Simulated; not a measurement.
Ti3Ni: relaxation step by step

Recipe of this trial structure of Ti3Ni: random cell by space group and Wyckoff sites (P-6m2, No. 187). Its size is a rough estimate.

```
CELL_PARAMETERS angstrom
3.18493 0.00000 0.00000
-1.59247 2.75823 0.00000
0.00000 0.00000 6.60259
ATOMIC_POSITIONS crystal
Ti 0.33333 0.66667 0.76769
Ti 0.33333 0.66667 0.23231
Ti 0.00000 0.00000 0.00000
Ni 0.66667 0.33333 0.50000
```

The calculation used an electronic-structure code, DFT PBE, scalar-relativistic, plane waves, PAW. Cutoff 420 eV, Gaussian smearing, Γ-centred meshes. Cell and atoms relax first on a coarse mesh and then on a finer one. In between, the cell is made exact in the group found at 0.06 Å. In metals the finer mesh still leaves noise of several meV/atom or more. The steps can't lower the symmetry of their start. Collinear spin, starting moments Ni 2.0 μB; they died out on the coarse mesh, so the last step has no spin.

Steps on the 6×6×4 mesh (4 atoms, 13 steps). The free energy counts from the last step; the plane-wave basis is renewed at times, which shifts energy and pressure.

```csv
step,ΔF (meV/atom),V (Å³/atom),P (GPa),largest force component (eV/Å)
1,641.3,14.50,15.93,3.711
2,328.6,15.11,9.11,2.222
3,157.5,15.53,5.39,0.413
4,97.2,15.93,1.33,0.067
5,60.5,15.84,0.05,0.300
6,52.0,15.65,-1.99,0.048
7,51.1,15.30,2.43,0.001
8,49.3,15.56,-0.15,0.023
9,20.6,15.56,2.58,0.023
10,6.7,15.66,1.08,0.024
11,0.2,15.62,0.34,0.004
12,0.1,15.68,-0.03,0.010
13,0.0,15.68,-0.01,0.010
```

The relaxed structure, after a last relaxation on the converged mesh:

Space group P-6m2 (No. 187). a = 2.921 Å, b = 2.921 Å, c = 8.504 Å, α = 90.00°, β = 90.00°, γ = 120.00°
```json
{"atom": "Ti", "site": "2h", "symmetry": "3m.", "x": "0.3333", "y": "0.6667", "z": "0.7281"}
{"atom": "Ti", "site": "1a", "symmetry": "-6m2", "x": "0.0000", "y": "0.0000", "z": "0.0000"}
{"atom": "Ni", "site": "1f", "symmetry": "-6m2", "x": "0.6667", "y": "0.3333", "z": "0.5000"}
```

The symmetry stays P-6m2 (No. 187). The volume per atom grows by 8.3 %, from 14.5 to 15.7 Å³. The shortest distance goes from 2.39 Å (Ti–Ti) to 2.57 Å (Ti–Ni). The ratio c/a of the conventional cell changes by a factor of 1.40. The energy falls by about 0.64 eV/atom (the start's value is from the coarse mesh). Around Ti on a site of symmetry 3m lie 3 Ni at 2.57 Å and 9 Ti at 2.86–2.92 Å; Ti on a site of symmetry -6m2 is surrounded by 12 Ti at 2.86–2.92 Å; around Ni lie 6 Ti at 2.57 Å and 6 Ni at 2.92 Å.

- Volume per atom: 15.71 Å³
- Density: 5.35 g/cm³
- Energy over the elements: −0.05 eV/atom
- Gap on the 18×18×6 mesh of the 4-atom cell: 0 eV (a metal)

Formation energies are uncorrected and refer to the elements' standard structures at the same level.

The last run used Gaussian smearing of 0.10 eV. Trial moments died out on the coarse mesh, so the last step has no spin; another magnetic start might hold. A structure relaxed within its symmetry needn't be a true minimum.

Wall time of the runs with 4 atoms in the input, where recorded: PBE single point, 3 s; PBE cell relaxation (2 runs), 17 to 23 s each. They ran on 4 threads of AMD EPYC 9R45 (Zen 5). Launch command: `dft run input.yaml --threads 4 --pin off --max-ram 8192MiB --backend cpu --events-out ev --progress --plain --runs-dir out`. Each time covers all that its run computed. The hosts were shared, and the program was a development build.
